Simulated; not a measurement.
# How the conductance of ZrC/MoSe2/ZrC changes with thickness, part 4 of 6

Aim: the conductance of ZrC/MoSe2/ZrC junctions as the barrier thickens. Both electrodes are ZrC rock salt(111); the barrier is MoSe2 3R layers (two layers in the relaxed core). In the first transport cell, after relaxation, the nearest pair of electrode and barrier is Zr–Se at 2.77 Å, along the normal, at the lower face and Zr–Se at 2.77 Å, along the normal, at the upper one. All share a net of side 3.33 Å, which strains the lower electrode by +0.0 % and the barrier by +0.9 %, against typed lattice constants near PBE's. The first steps treat the bulk electrodes alone.

PBE+D3(BJ) DFT, plane waves, PAW files (the session's first sound run).

So far, channels of the lower lead: step 4 (T(E) of the junction) 0.208. Also transmission at the Fermi level (a spin, zone mean): step 4 0.00440.

### 5. Conductance on a fine mesh, atomic planes in the barrier 3, gap between the electrodes 8.9 Å

Level of this step: PBE DFT, plane waves, PAW files; ballistic transmission by layer matching between semi-infinite leads.

System of this step: ZrC/MoSe2/ZrC. The cell holds 33 atoms: 16 Zr, 14 C, 2 Se and 1 Mo. Cell: a = 3.330 Å, b = 3.330 Å, c = 59.739 Å, α = 90.0°, β = 90.0°, γ = 120.0°. Regions: left electrode, 15 atoms (8 Zr and 7 C); barrier, 3 atoms (2 Se and 1 Mo); right electrode, 15 atoms (8 Zr and 7 C). Vacuum lies along c.

The conductance needs T(E) within ten thermal energies of the Fermi level, on steps under 1.5 kT, and a finer mesh (30×30), since the current can rest on few wavevectors.

File input.yaml:

```yaml
crystal:
  lattice:
    - [3.33, 0.0, 0.0]
    - [-1.665, 2.8838645946, 0.0]
    - [0.0, 0.0, 59.7388430582]
  atoms:
    - { symbol: Zr, position: [0.33333333, 0.66666667, 0.1171766918] }
    - { symbol: C, position: [0.66666667, 0.33333333, 0.1396583902] }
    - { symbol: Zr, position: [0.0, 0.0, 0.1621400886] }
    - { symbol: C, position: [0.33333333, 0.66666667, 0.1846217871] }
    - { symbol: Zr, position: [0.66666667, 0.33333333, 0.2071034855] }
    - { symbol: C, position: [0.0, 0.0, 0.2295851839] }
    - { symbol: Zr, position: [0.33333333, 0.66666667, 0.2520668824] }
    - { symbol: C, position: [0.66666667, 0.33333333, 0.2745485808] }
    - { symbol: Zr, position: [0.0, 0.0, 0.2970302792] }
    - { symbol: C, position: [0.33333333, 0.66666667, 0.3195119777] }
    - { symbol: Zr, position: [0.66666667, 0.33333333, 0.3419936761] }
    - { symbol: C, position: [0.0, 0.0, 0.3644753745] }
    - { symbol: Zr, position: [0.33333333, 0.66666667, 0.386957073] }
    - { symbol: C, position: [0.66666667, 0.33333333, 0.4094387714] }
    - { symbol: Zr, position: [0.0, 0.0, 0.4254739821] }
    - { symbol: Se, position: [0.0, 0.0, 0.4718655925] }
    - { symbol: Mo, position: [0.66666667, 0.33333333, 0.4999450938] }
    - { symbol: Se, position: [0.0, 0.0, 0.5280542312] }
    - { symbol: Zr, position: [0.0, 0.0, 0.5744821723] }
    - { symbol: C, position: [0.33333333, 0.66666667, 0.5905612286] }
    - { symbol: Zr, position: [0.66666667, 0.33333333, 0.613042927] }
    - { symbol: C, position: [0.0, 0.0, 0.6355246255] }
    - { symbol: Zr, position: [0.33333333, 0.66666667, 0.6580063239] }
    - { symbol: C, position: [0.66666667, 0.33333333, 0.6804880223] }
    - { symbol: Zr, position: [0.0, 0.0, 0.7029697208] }
    - { symbol: C, position: [0.33333333, 0.66666667, 0.7254514192] }
    - { symbol: Zr, position: [0.66666667, 0.33333333, 0.7479331176] }
    - { symbol: C, position: [0.0, 0.0, 0.7704148161] }
    - { symbol: Zr, position: [0.33333333, 0.66666667, 0.7928965145] }
    - { symbol: C, position: [0.66666667, 0.33333333, 0.8153782129] }
    - { symbol: Zr, position: [0.0, 0.0, 0.8378599114] }
    - { symbol: C, position: [0.33333333, 0.66666667, 0.8603416098] }
    - { symbol: Zr, position: [0.66666667, 0.33333333, 0.8828233082] }
kpoints:
  mp_grid: { grid: [12, 12, 1] }
scf:
  occupations: { method: fermi_dirac, width: 0.1 }
  max_iter: 150
hamiltonian:
  xc: pbe
output:
  transmission:
    kmesh: [30, 30]
    e_range: [-0.26, 0.27]
    de: 0.0375
    leads: [[6, 8], [25, 27]]
```

On the command line:

```console
dft run input.yaml --threads 4 --pin off --max-ram 10240MiB --backend cpu --events-out ev --progress --plain --runs-dir out
```

Numbers of over 12 decimals in the logs are rounded to 6 here.

The log of the run:

```text
[...]
Crystal: 33 atoms, lattice volume = 573.688 Å³
Basis set: ecut = 420 eV, 11371 PW (Γ)
Bands: 180, of which v1, the nominal top of the filled ones, is band 147 counted from 1 (146 counted from 0)
Symmetry: 6 space group operations
[...]
k-points: 19 of 144 (time reversal used)
[...]
SCF iter   1: F=—  HF=-86371.843417 eV  |F-HF|=—  |Δ(HF+E_count)|=         —  Δρ=7.87e-3  dr2=4.21e1  ethr=1.77e-3  ⟨swp⟩=7.5  Hψ=14864  notcnv=0  defer=54
[...]
SCF iter   9: F=-86371.615233 eV  HF=-86371.615233 eV  |F-HF|=4.45e-8  |Δ(HF+E_count)|=   1.19e-7  Δρ=1.89e-6  dr2=6.70e-8  ethr=3.40e-11  ⟨swp⟩=18.0  Hψ=14058  notcnv=0
SCF 1 converged in 9 iterations: F = -86371.615233 eV  dr2 = 6.70e-8
[...]
transmission: 422 of 4186 steps passed
transmission: 844 of 4186 steps passed
[...]
transmission: 4186 of 4186 steps passed
SCF converged after 9 iterations
Free energy (F): -86371.615233 eV
[...]
Internal energy: -86371.095561 eV  (E = F + TS)
E sigma→0 (E₀):  -86371.355397 eV
Entropy (-TS):   -0.519672 eV (-15.748 meV/atom)
Fermi energy:    11.283063 eV
[...]
--- Band table (eV; the first three rows and the last of 19) ---
  k-point 0: bands = [... 143 lower, 11.5233, 11.5233, 11.9885, 11.9885, 11.9958, 11.9958, 12.3501, 12.3538, ... 29 higher]
  k-point 1: bands = [... 143 lower, 11.2527, 11.2568, 11.7484, 11.7960, 11.9883, 12.0031, 12.0246, 12.0548, ... 29 higher]
  k-point 2: bands = [... 143 lower, 10.9213, 10.9283, 11.1284, 11.2433, 11.3900, 11.5482, 11.7065, 11.7985, ... 29 higher]
  k-point 18: bands = [... 143 lower, 10.8922, 11.0905, 11.2560, 11.2563, 11.6223, 11.6226, 11.6354, 11.7526, ... 29 higher]
--- Transmission ---
  basis      : 85 plane waves across, 46 finite elements along
  points     : 91, standing for a mesh of 30 x 30
  filling    : by the input's occupations and mesh, since the crystals that have channels conduct as metals do. If one of these is a semiconductor, that mesh has misplaced its level
[...]
filled         : 58.3 meV under the level at which it is neutral
    channels       : 3.266667e-1 a spin
    conductance    : 2.5065e14 S/m² at 300 K; may be off by some 0.0 % by where its bands' edges are placed, 10.7 % from the k-mesh, 5.5 % from the distance to neutral
    slowest decay  : 0.0259 /Å at (0.3333, 0.0667)
[...]
filled         : 60.6 meV under the level at which it is neutral
    channels       : 3.133333e-1 a spin
[...]
slowest decay  : 0.0085 /Å at (0.2667, 0.0667)
  junction   : crystal 0 to crystal 1, 17.60 to 41.85 Å
    transmission   : 7.462415e-2 a spin
    conductance    : 6.1713e13 S/m² at 300 K (6.0922e13 on every other point, 6.1457e13 on every other energy)
    error estimate : 0.4 % from the energy spacing and 0.9 % from band edges of the leads and from resonances (wavevectors taken as independent; lower de), 15.4 % from the k-mesh, 10.6 % from the steps of its leads' Hamiltonians or their offsets (lay more layers), 43.6 % from the distance to neutral
    resistance     : 1.2259e-2 Ω µm² beyond half of each lead's own
```

Wall time 3.6 min (4 threads of Arm Neoverse V1, shared host); peak memory 3.1 GiB.

Numbers from this step:

* free energy: -86371.6152 eV
* Fermi energy: 11.28 eV
* transmission at the Fermi level (a spin, zone mean): 0.07462
* channels of the lower lead: 0.3267
* channels of the upper lead: 0.3133
* potential step in the lower lead: 5 meV
* ballistic conductance of the lower lead: 2.51e14 S/m²
* potential step in the upper lead: 6 meV
* ballistic conductance of the upper lead: 2.50e14 S/m²
* junction conductance: 6.17e13 S/m²
* error estimates by source, in the log's order: 0.4, 0.9, 15.4, 10.6, 43.6 %
* resistance-area product beyond the leads: 0.01226 Ω um²

One spin. Table of transmission, zone mean by energy, zero at the Fermi level:

```csv
energy (eV),"transmission, zone mean"
-0.260,0.0105
-0.223,0.00915
-0.185,0.0106
-0.147,0.0269
-0.110,0.0307
-0.072,0.0502
-0.035,0.0532
0.003,0.0746
0.040,0.100
0.077,0.124
0.115,0.141
0.152,0.132
0.190,0.119
0.228,0.101
0.265,0.0849
```

One spin. Open channels, zone mean against energy, zero at the Fermi level:

```csv
energy (eV),lower lead,upper lead
-0.260,0.38,0.38
-0.223,0.36,0.36
-0.185,0.347,0.36
-0.147,0.36,0.347
-0.110,0.347,0.347
-0.072,0.32,0.32
-0.035,0.287,0.3
0.003,0.327,0.313
0.040,0.32,0.32
0.077,0.343,0.343
0.115,0.343,0.343
0.152,0.387,0.373
0.190,0.393,0.393
0.228,0.4,0.4
0.265,0.427,0.427
```

Transmission over k1 and k2. At 0.0025 eV from the Fermi level; zeros and values more than six decades under the largest are shown at that floor.

log10 of the mean of each cell; the least values stand at a floor. Values, 12 rows by 16 columns:
```
-2.2 -1.6 -1.5 -6.0 -6.0 -6.0 -6.0 -1.5 -1.6 -3.0 -6.0 -6.0 -6.0 -6.0 -6.0 -6.0
-6.0 -1.3 -0.2 -0.5 -6.0 -6.0 -3.4 -0.5 -0.2 -1.6 -6.0 -6.0 -6.0 -6.0 -6.0 -6.0
-6.0 -6.0 -1.0 -0.2 -0.5 -1.8 -6.0 -0.6 -0.1 -1.3 -6.0 -6.0 -6.0 -6.0 -6.0 -6.0
-6.0 -6.0 -6.0 -1.6 -0.7 -1.0 -6.0 -1.6 -0.6 -1.9 -6.0 -6.0 -6.0 -6.0 -6.0 -6.0
-6.0 -6.0 -2.8 -6.0 -6.0 -4.7 -2.9 -2.8 -3.0 -4.2 -6.0 -6.0 -3.2 -3.0 -6.0 -6.0
-2.2 -1.1 -0.2 -0.2 -0.5 -1.1 -2.7 -3.6 -3.3 -2.8 -3.8 -0.5 -0.3 -0.2 -0.6 -2.2
-2.4 -2.1 -0.9 -0.5 -0.7 -1.5 -3.7 -2.8 -3.1 -2.7 -3.2 -1.6 -0.8 -0.5 -0.8 -2.1
-6.0 -6.0 -6.0 -6.0 -6.0 -6.0 -6.0 -4.4 -3.1 -3.1 -3.8 -6.0 -6.0 -6.0 -6.0 -6.0
-6.0 -6.0 -6.0 -6.0 -6.0 -6.0 -6.0 -0.7 -0.4 -1.9 -6.0 -0.5 -0.5 -1.4 -6.0 -6.0
-6.0 -6.0 -6.0 -6.0 -6.0 -6.0 -3.4 -0.4 -0.1 -1.4 -6.0 -1.6 -0.4 -0.2 -1.0 -6.0
-6.0 -6.0 -6.0 -6.0 -6.0 -6.0 -6.0 -1.2 -0.4 -1.6 -6.0 -6.0 -2.9 -0.7 -0.6 -2.3
-2.4 -3.6 -6.0 -6.0 -6.0 -6.0 -6.0 -2.2 -2.1 -3.0 -6.0 -6.0 -6.0 -6.0 -2.6 -2.1
```
Columns: k1 (b1) from -0.5 to 0.467; rows upwards: k2 (b2) from -0.5 to 0.467.

G = 6.2e13 S/m² (1/G = 0.0162 Ω µm²). The largest error estimate is 44 %, from the leads' distance from neutrality. In the worse lead the potential repeats within 6 meV, which the program lets pass, though it still puts 11 % of error on the junction's conductance through them. By hand, Landauer's formula with T at one energy: G = (e²/h) ΣT / A = 3.874e-5 S × 0.149 / 9.603 Å² = 6.0e13 S/m², with T summed over both spins. The printed value averages T over the Fermi window and is 1.0 times this.

### 6. Conductance on a fine mesh, 36 atoms

System of this step: ZrC/MoSe2/ZrC. The cell holds 36 atoms: 16 Zr, 14 C, 4 Se and 2 Mo. Its edges and angles: a = 3.330 Å, b = 3.330 Å, c = 66.018 Å, α = 90.0°, β = 90.0°, γ = 120.0°. Regions: left electrode, 15 atoms (8 Zr and 7 C); barrier, 6 atoms (4 Se and 2 Mo); right electrode, 15 atoms (8 Zr and 7 C). Vacuum lies along c.

Barrier layers are added or taken out in the middle, and the relaxed faces stay.

File input.yaml:

```yaml
crystal:
  lattice:
    - [3.33, 0.0, 0.0]
    - [-1.665, 2.8838645946, 0.0]
    - [0.0, 0.0, 66.0179328256]
  atoms:
    - { symbol: Zr, position: [0.33333333, 0.66666667, 0.1060317962] }
    - { symbol: C, position: [0.66666667, 0.33333333, 0.126375218] }
    - { symbol: Zr, position: [0.0, 0.0, 0.1467186398] }
    - { symbol: C, position: [0.33333333, 0.66666667, 0.1670620616] }
    - { symbol: Zr, position: [0.66666667, 0.33333333, 0.1874054834] }
    - { symbol: C, position: [0.0, 0.0, 0.2077489053] }
    - { symbol: Zr, position: [0.33333333, 0.66666667, 0.2280923271] }
    - { symbol: C, position: [0.66666667, 0.33333333, 0.2484357489] }
    - { symbol: Zr, position: [0.0, 0.0, 0.2687791707] }
    - { symbol: C, position: [0.33333333, 0.66666667, 0.2891225925] }
    - { symbol: Zr, position: [0.66666667, 0.33333333, 0.3094660143] }
    - { symbol: C, position: [0.0, 0.0, 0.3298094361] }
    - { symbol: Zr, position: [0.33333333, 0.66666667, 0.3501528579] }
    - { symbol: C, position: [0.66666667, 0.33333333, 0.3704962797] }
    - { symbol: Zr, position: [0.0, 0.0, 0.3850063513] }
    - { symbol: Se, position: [0.0, 0.0, 0.4269855684] }
    - { symbol: Mo, position: [0.66666667, 0.33333333, 0.4523943756] }
    - { symbol: Se, position: [0.0, 0.0, 0.4774894509] }
    - { symbol: Se, position: [0.66666667, 0.33333333, 0.5224257453] }
    - { symbol: Mo, position: [0.33333333, 0.66666667, 0.5475062565] }
    - { symbol: Se, position: [0.66666667, 0.33333333, 0.5729418809] }
    - { symbol: Zr, position: [0.66666667, 0.33333333, 0.6149539733] }
    - { symbol: C, position: [0.0, 0.0, 0.6295037203] }
    - { symbol: Zr, position: [0.33333333, 0.66666667, 0.6498471421] }
    - { symbol: C, position: [0.66666667, 0.33333333, 0.6701905639] }
    - { symbol: Zr, position: [0.0, 0.0, 0.6905339857] }
    - { symbol: C, position: [0.33333333, 0.66666667, 0.7108774075] }
    - { symbol: Zr, position: [0.66666667, 0.33333333, 0.7312208293] }
    - { symbol: C, position: [0.0, 0.0, 0.7515642511] }
    - { symbol: Zr, position: [0.33333333, 0.66666667, 0.7719076729] }
    - { symbol: C, position: [0.66666667, 0.33333333, 0.7922510947] }
    - { symbol: Zr, position: [0.0, 0.0, 0.8125945166] }
    - { symbol: C, position: [0.33333333, 0.66666667, 0.8329379384] }
    - { symbol: Zr, position: [0.66666667, 0.33333333, 0.8532813602] }
    - { symbol: C, position: [0.0, 0.0, 0.873624782] }
    - { symbol: Zr, position: [0.33333333, 0.66666667, 0.8939682038] }
kpoints:
  mp_grid: { grid: [12, 12, 1] }
scf:
  occupations: { method: fermi_dirac, width: 0.1 }
  max_iter: 150
hamiltonian:
  xc: pbe
output:
  transmission:
    kmesh: [30, 30]
    e_range: [-0.26, 0.27]
    de: 0.0375
    leads: [[6, 8], [28, 30]]
```

The log of the run:

```text
[...]
Crystal: 36 atoms, lattice volume = 633.988 Å³
Basis set: ecut = 420 eV, 12593 PW (Γ)
Bands: 206, of which v1, the nominal top of the filled ones, is band 170 counted from 1 (169 counted from 0)
Symmetry: 6 space group operations
[...]
k-points: 19 of 144 (time reversal used)
[...]
SCF iter   1: F=—  HF=-102267.946872 eV  |F-HF|=—  |Δ(HF+E_count)|=         —  Δρ=7.55e-3  dr2=3.51e1  ethr=1.77e-3  ⟨swp⟩=7.3  Hψ=16122  notcnv=0  defer=36
[...]
SCF iter  12: F=-102267.712818 eV  HF=-102267.712819 eV  |F-HF|=3.73e-8  |Δ(HF+E_count)|=   1.16e-9  Δρ=6.58e-7  dr2=3.98e-8  ethr=2.94e-11  ⟨swp⟩=17.4  Hψ=11125  notcnv=0
SCF 1 converged in 12 iterations: F = -102267.712818 eV  dr2 = 3.98e-8
[...]
transmission: 512 of 5096 steps passed
transmission: 1024 of 5096 steps passed
[...]
transmission: 5096 of 5096 steps passed
SCF converged after 12 iterations
Free energy (F): -102267.712818 eV
[...]
Internal energy: -102267.147727 eV  (E = F + TS)
E sigma→0 (E₀):  -102267.430273 eV
Entropy (-TS):   -0.565091 eV (-15.697 meV/atom)
Fermi energy:    11.457633 eV
[...]
--- Band table (eV; the first three rows and the last of 19) ---
  k-point 0: bands = [... 166 lower, 11.7005, 11.7005, 12.1775, 12.1775, 12.1807, 12.1807, 12.5286, 12.5298, ... 32 higher]
  k-point 1: bands = [... 166 lower, 11.4292, 11.4327, 11.9585, 11.9654, 12.1713, 12.1740, 12.2273, 12.2330, ... 32 higher]
  k-point 2: bands = [... 166 lower, 11.1012, 11.1022, 11.3824, 11.3983, 11.6325, 11.6619, 11.9056, 11.9229, ... 32 higher]
  k-point 18: bands = [... 166 lower, 11.2215, 11.2985, 11.4305, 11.4308, 11.7954, 11.7968, 11.7971, 11.8357, ... 32 higher]
--- Transmission ---
  basis      : 85 plane waves across, 56 finite elements along
  points     : 91, standing for a mesh of 30 x 30
[...]
filled         : 57.7 meV under the level at which it is neutral
    channels       : 3.266667e-1 a spin
[...]
slowest decay  : 0.0256 /Å at (0.3333, 0.0667)
[...]
filled         : 60.7 meV under the level at which it is neutral
    channels       : 3.133333e-1 a spin
[...]
slowest decay  : 0.0090 /Å at (0.2667, 0.0667)
  junction   : crystal 0 to crystal 1, 17.60 to 48.13 Å
    transmission   : 2.355050e-2 a spin
[...]
resistance     : 5.6509e-2 Ω µm² beyond half of each lead's own
```

Run time: 4.5 min. Hardware: 4 threads; peak memory 3.7 GiB; 17 min of CPU time.

Numbers from this step:

| Quantity | Value |
| --- | --- |
| free energy | -102267.7128 eV |
| Fermi energy | 11.46 eV |
| transmission at the Fermi level (a spin, zone mean) | 0.02355 |
| potential step in the lower lead | 4.7 meV |
| potential step in the upper lead | 5 meV |
| junction conductance | 1.65e13 S/m² |
| error estimates by source, in the log's order | 1.9, 30.5, 50.4, 18.1, 18.3 % |
| resistance-area product beyond the leads | 0.05651 Ω um² |

One spin. The transmission, zone mean by energy, zero at the Fermi level:

```csv
energy (eV),"transmission, zone mean"
-0.260,0.00640
-0.223,0.0137
-0.185,0.0320
-0.147,0.0383
-0.110,0.0393
-0.072,0.0229
-0.035,0.0147
0.003,0.0236
0.040,0.0186
0.077,0.0137
0.115,0.00990
0.152,0.00877
0.190,0.0149
0.228,0.00940
0.265,0.00501
```

One spin. Open channels, zone mean against energy, zero at the Fermi level:

```csv
energy (eV),lower lead,upper lead
-0.260,0.373,0.38
-0.223,0.36,0.36
-0.185,0.347,0.36
-0.147,0.36,0.347
-0.110,0.347,0.347
-0.072,0.32,0.32
-0.035,0.287,0.3
0.003,0.327,0.313
0.040,0.32,0.32
0.077,0.343,0.343
0.115,0.343,0.343
0.152,0.387,0.373
0.190,0.407,0.393
0.228,0.4,0.4
0.265,0.427,0.427
```

Transmission over k1 and k2. At 0.0025 eV from the Fermi level; zeros and values more than six decades under the largest are shown at that floor.

log10 of the mean of each cell; the least values stand at a floor. Values, 12 rows by 16 columns:
```
-4.0 -1.1 -1.7 -6.1 -6.1 -6.1 -6.1 -1.2 -1.5 -2.4 -6.1 -6.1 -6.1 -6.1 -6.1 -6.1
-6.1 -1.4 -1.9 -2.2 -6.1 -6.1 -4.1 -2.0 -1.4 -2.3 -6.1 -6.1 -6.1 -6.1 -6.1 -6.1
-6.1 -6.1 -2.6 -1.5 -1.0 -1.2 -6.1 -0.9 -1.2 -2.4 -6.1 -6.1 -6.1 -6.1 -6.1 -6.1
-6.1 -6.1 -6.1 -2.1 -0.6 -1.0 -6.1 -1.0 -0.6 -1.6 -6.1 -6.1 -6.1 -6.1 -6.1 -6.1
-6.1 -6.1 -3.5 -6.1 -6.1 -6.1 -5.0 -4.8 -5.1 -6.1 -6.1 -6.1 -4.0 -3.7 -6.1 -6.1
-4.0 -1.1 -2.0 -1.5 -0.6 -1.3 -4.8 -5.6 -5.3 -4.9 -5.9 -0.5 -1.2 -1.9 -1.1 -4.0
-5.1 -1.3 -1.6 -2.1 -1.0 -0.9 -5.8 -4.8 -5.1 -4.7 -5.3 -1.0 -0.9 -2.0 -1.8 -1.2
-6.1 -6.1 -6.1 -6.1 -6.1 -6.1 -6.1 -6.1 -5.2 -5.2 -6.0 -6.1 -6.1 -6.1 -6.1 -6.1
-6.1 -6.1 -6.1 -6.1 -6.1 -6.1 -6.1 -0.7 -0.5 -1.6 -6.1 -0.4 -0.8 -2.6 -6.1 -6.1
-6.1 -6.1 -6.1 -6.1 -6.1 -6.1 -4.1 -2.0 -1.5 -2.5 -6.1 -2.1 -1.6 -1.9 -2.6 -6.1
-6.1 -6.1 -6.1 -6.1 -6.1 -6.1 -6.1 -1.1 -1.4 -2.2 -6.1 -6.1 -3.7 -2.3 -1.2 -1.2
-5.1 -6.1 -6.1 -6.1 -6.1 -6.1 -6.1 -4.2 -1.5 -2.4 -6.1 -6.1 -6.1 -6.1 -1.5 -3.8
```
Columns: k1 (b1) from -0.5 to 0.467; rows upwards: k2 (b2) from -0.5 to 0.467.

G = 1.7e13 S/m² (1/G = 0.0605 Ω µm²), 0.27 times the step before of this kind. The largest error estimate is 50 %, from the mesh across the current. In the worse lead the potential repeats within 5 meV, which the program lets pass, though it still puts 18 % of error on the junction's conductance through them.

(Continued in part 5 of 6.)

[Logs are printed without paths, hosts, clocks, repeated set-up lines and the standing remarks that a program may print on its own settings, such as how far it seeks lower states.]

[Hosts, paths, dates, database ids (printed as entryN), source tags and the programs' standing remarks are cut or masked in the printed files.]
